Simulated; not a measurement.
Two states of MnPtO2

```
CELL_PARAMETERS angstrom
1.52167 2.65635 -0.01158
-1.50718 2.64798 0.01078
-0.08526 -0.00177 11.69877
ATOMIC_POSITIONS crystal
Pt 0.34207 0.36858 0.25495
Pt 0.66401 0.68430 0.75852
Mn 0.05238 0.98394 0.99947
Mn 0.00167 0.00029 0.49481
O 0.29744 0.31895 0.07109
O 0.64208 0.70926 0.58278
O 0.33132 0.33435 0.41078
O 0.66283 0.67979 0.91673
```

Method: r2SCAN, with U_eff = 2.25 eV on Mn d (all-electron-ortho-atomic projectors); PAW, plane waves to 500 eV, 7×7×2 Γ-centred mesh, fermi-dirac occupations (width 0.1 eV), atoms fixed.

State A: Mn3 up, Mn4 up (collinear spin). State B: Mn3 up, Mn4 down (collinear spin).

**Question.** Compare the two self-consistent states.

**Answer.** State A is lower by 6.4 meV an atom at zero smearing. So small a gap isn't resolved on this mesh where a state is a metal.

| state | free energy (meV/atom) | largest moment in a small sphere (μB) | net moment (μB/cell) | gap on mesh (eV) | pressure (GPa) | largest force (eV/Å) |
| --- | --- | --- | --- | --- | --- | --- |
| A | 0.0 | 3.65 | 7.55 | metal | 10.9 | 4.86 |
| B | 6.1 | 3.65 | 0.11 | metal | 11.1 | 4.77 |

Origin: a cell with some sites substituted, so it need not be a known compound. Caveats: another magnetic order, which this cell may not hold, can open a gap; the k mesh is coarse if the cell is a metal; atoms or cell far from equilibrium.

Run times: of two timed runs behind this (inputs of 8 atoms), the shorter needed 2.6 min of wall time and the longer 2.9 min, on one thread (processor not recorded). The program was a development build.
